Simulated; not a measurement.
All numbers below come from an electronic-structure code, DFT PBE, scalar-relativistic, plane waves, PAW. Cutoff 420 eV, Γ-centred meshes of about 0.25 Å⁻¹ or finer for metals and 0.3 Å⁻¹ for insulators (2π included), Gaussian smearing. No spin polarisation.

All energies are static (0 K, no zero-point motion).

Two forms of B5C2 were relaxed alike.

1.

```yaml
crystal:
  lattice:
    - [4.13750, -2.75676, 0.00000]
    - [4.13750, 2.75676, 0.00000]
    - [-2.44380, 0.00000, 4.34504]
  atoms:
    - { symbol: B, position: [0.79704, 0.32268, 0.20934] }
    - { symbol: B, position: [0.67732, 0.20296, 0.79066] }
    - { symbol: B, position: [0.20296, 0.67732, 0.79066] }
    - { symbol: B, position: [0.32268, 0.79704, 0.20934] }
    - { symbol: B, position: [0.66944, 0.99532, 0.00401] }
    - { symbol: B, position: [0.33056, 0.00468, 0.99599] }
    - { symbol: B, position: [0.99532, 0.66944, 0.00401] }
    - { symbol: B, position: [0.00468, 0.33056, 0.99599] }
    - { symbol: B, position: [0.99658, 0.99658, 0.33142] }
    - { symbol: B, position: [0.00342, 0.00342, 0.66858] }
    - { symbol: C, position: [0.60498, 0.60498, 0.41613] }
    - { symbol: C, position: [0.39502, 0.39502, 0.58387] }
    - { symbol: C, position: [0.80003, 0.80003, 0.69387] }
    - { symbol: C, position: [0.19997, 0.19997, 0.30613] }
```

2.

```yaml
crystal:
  lattice:
    - [4.17021, -1.40454, 0.00000]
    - [4.17021, 1.40454, 0.00000]
    - [-4.07379, 0.00000, 6.85579]
  atoms:
    - { symbol: B, position: [0.45598, 0.45598, 0.37950] }
    - { symbol: B, position: [0.54402, 0.54402, 0.62050] }
    - { symbol: B, position: [0.00000, 0.00000, 0.50000] }
    - { symbol: B, position: [0.16546, 0.16546, 0.94234] }
    - { symbol: B, position: [0.83454, 0.83454, 0.05767] }
    - { symbol: C, position: [0.37230, 0.37230, 0.15245] }
    - { symbol: C, position: [0.62770, 0.62770, 0.84755] }
```

Question: Which form is favoured at zero pressure, and by what margin per atom?

Answer: Cell 1 is lower, by 0.42 eV/atom. Cell 1 has space group C2/m (No. 12), 7.1 Å³/atom and a gap of 0.95 eV on its mesh; cell 2 has space group C2/m (No. 12), 11.5 Å³/atom and no gap. Counting B atoms around C (those within 1.25 times the shortest such distance or 1.15 times the sum of covalent radii; a slash parts the counts of unlike sites), cell 1 has C 2/5 and cell 2 has C 4. Cell 1 holds B–B bonds in all directions (shortest 1.65 Å) and C–C pairs (shortest 1.53 Å); cell 2 holds B–B chains (shortest 1.63 Å). Even the lower one lies +0.05 eV/atom against the reference forms of the elements (uncorrected), so neither is stable at this level. In cell 1, B on a site of symmetry 1 has 1 C at 1.59 Å, 4 B at 1.73–1.82 Å and 1 C at 1.77 Å; B on a second site of symmetry 1 has 5 B at 1.65–1.80 Å and 1 C at 1.69 Å; C on its first site has 1 C at 1.53 Å and 2 B at 1.59 Å; 2 more sites not described. In cell 2, B on a site of symmetry m has 1 C at 1.57 Å and 3 B at 1.63–1.67 Å; B on a site of symmetry 2/m has 4 B at 1.63 Å; C has 3 B at 1.55–1.57 Å and 1 B at 1.68 Å; 1 more site not described. Both come from trial cells of a structure search, whose lowest cell (C2/m, 6.9 Å³/atom) lies 21 meV/atom below the lower of the two.

Weakly bound directions are ill-defined at this level, which has no dispersion term (C2/m at 11.5 Å³/atom), and this can change margins and order among such cells. Kohn–Sham gaps at this level usually fall short of measured ones. In C2/m at 11.5 Å³/atom an odd number of electrons in the primitive cell allows no gap without spin; a larger cell or a magnetic state could open one. Trial moments fell under 0.15 μB along the way in C2/m; another start might hold them. With atoms moved at random, cell 1 came back. Cell 2 had no clear such test and can be a saddle point. Some candidate types were left out of the draw beforehand, so a known form may be missing.

The preference for cell 1 reflects how boron copes with having too few electrons for ordinary two-centre bonds. Its coordinates describe B10C2 icosahedra, with carbon at opposite vertices, linked through three-bonded carbon atoms. Multicentre bonding spreads the few electrons over the whole cage, and a neutral B10C2 unit has the closed-shell count of a closo-carborane. That leaves one electron on each linking carbon. These carbons face each other in pairs across the site that boron fills in the C–B–C chains of known boron carbide, so the gap suggests that the two electrons pair in a weak C–C interaction.

Cell 2 lacks such cages and is far more open, which probably accounts for most of the 0.42 eV/atom. As the lower form is also the denser, moderate compression should reinforce the order. The positive energy against the elements fits a composition richer in carbon than the known boron carbides; separation into boron carbide and graphite, the more telling test of stability, was not computed.

Wall time of the runs, where recorded: PBE single point (2 runs, 7 atoms), 9.6 to 9.7 s each; PBE cell relaxation (3 runs, 7 to 14 atoms), 26 s to 4.1 min each. They ran on one thread of Intel Xeon 6975P-C (Granite Rapids). Launch command: `dft run input.yaml --threads 1 --pin off --max-ram 2560MiB --backend cpu --events-out ev --progress --plain --runs-dir out`. This isn't a like-for-like benchmark. The hosts were shared with other jobs. The program was a development build.
